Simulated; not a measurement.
Molecular dynamics on a 1×1×1 supercell (4 atoms) of In2BiSb (ordering on zincblende), relaxed with r2SCAN. Forces come from r2SCAN in a plane-wave code: constant energy and volume (NVE), velocities drawn at 2200 K, steps of 2 fs. Classical nuclei, no spin polarisation; a few dozen steps show the first response, not equilibrium. The structure comes from a prototype and may be hypothetical.

```yaml
crystal:
  lattice:
    - [2.3543136269, 1.3592636062, 7.6820532184]
    - [-2.3543136269, 1.3592636062, 7.6820532184]
    - [0.0, -2.7185272125, 7.6820532184]
  atoms:
    - { symbol: Sb, position: [-0.0003221504, -0.0003221504, -0.0003221504] }
    - { symbol: Bi, position: [0.5002647364, 0.5002647364, 0.5002647364] }
    - { symbol: In, position: [0.6269141623, 0.6269141623, 0.6269141623] }
    - { symbol: In, position: [0.1231432518, 0.1231432518, 0.1231432518] }
kpoints:
  mp_grid: { grid: [4, 4, 4] }
hamiltonian:
  xc: r2scan
scf:
  occupations: { method: fermi_dirac, width: 0.19 }
md:
  ensemble: nve
  temperature: 2200
  timestep: 2.0
  n_steps: 40
  initial_velocities: maxwell_boltzmann
  seed: 1661
```

Run as `dft run input.yaml --threads 4 --pin off --max-ram 3686MiB --backend cpu --events-out ev --progress --plain --runs-dir out`. It took 3.4 min on 4 threads of Arm Neoverse V2 (shared host); peak host memory 0.93 GiB.

```
step  t (fs)  T (K)  free energy F from step 0 (meV/atom)  kinetic energy (meV/atom)  largest force (eV/Å)
   0       0   2200                                   0.0                      213.3                  0.04
   1       2   2193                                   0.7                      212.6                  0.16
   2       4   2174                                   2.5                      210.8                  0.28
   3       6   2144                                   5.4                      207.9                  0.40
   4       8   2103                                   9.4                      203.9                  0.52
   5      10   2054                                  14.2                      199.1                  0.63
   6      12   1995                                  19.9                      193.4                  0.73
   7      14   1930                                  26.3                      187.1                  0.83
   8      16   1858                                  33.2                      180.1                  0.92
   9      18   1781                                  40.7                      172.6                  1.01
  10      20   1700                                  48.6                      164.8                  1.09
  11      22   1616                                  56.7                      156.7                  1.16
  12      24   1530                                  65.0                      148.4                  1.22
  13      26   1444                                  73.4                      140.0                  1.28
  14      28   1358                                  81.7                      131.6                  1.34
  15      30   1273                                  90.0                      123.4                  1.39
  16      32   1190                                  98.1                      115.3                  1.43
  17      34   1109                                 105.9                      107.5                  1.47
  18      36   1032                                 113.3                      100.1                  1.50
  19      38    960                                 120.4                       93.0                  1.52
  20      40    892                                 127.0                       86.4                  1.54
  21      42    829                                 133.1                       80.3                  1.55
  22      44    771                                 138.6                       74.8                  1.55
  23      46    720                                 143.6                       69.8                  1.56
  24      48    674                                 148.1                       65.3                  1.57
  25      50    634                                 152.0                       61.4                  1.58
  26      52    600                                 155.3                       58.1                  1.58
  27      54    571                                 158.0                       55.4                  1.57
  28      56    548                                 160.2                       53.2                  1.56
  29      58    531                                 161.9                       51.5                  1.55
  30      60    518                                 163.2                       50.2                  1.53
  31      62    510                                 164.0                       49.4                  1.51
  32      64    505                                 164.4                       49.0                  1.49
  33      66    505                                 164.5                       48.9                  1.47
  34      68    507                                 164.2                       49.2                  1.44
  35      70    513                                 163.7                       49.7                  1.41
  36      72    521                                 162.9                       50.5                  1.38
  37      74    531                                 161.9                       51.5                  1.35
  38      76    543                                 160.8                       52.6                  1.32
  39      78    556                                 159.5                       53.9                  1.29
  40      80    571                                 158.0                       55.4                  1.26
```

The temperature starts at 2200 K, is lowest at step 33 (505 K, 66 fs) and ends at 571 K. The atoms start on their lattice sites with kinetic energy alone, so much of it first passes into potential energy. The conserved energy stays within 0.13 meV an atom. By the last step the atoms have moved 0.28 Å in the root mean square, the drift of the whole cell taken out, 0.34 Å at most.

Positions (Å) and forces (eV/Å) at step 40:
```
Sb   0.035  -0.205  -0.275    -0.019   0.104   1.175
Bi  -0.028   0.136  11.447     0.080   0.237   0.948
In   0.035  -0.211  14.691    -0.017   0.105  -0.944
In  -0.021   0.181   3.028    -0.045  -0.447  -1.178
```
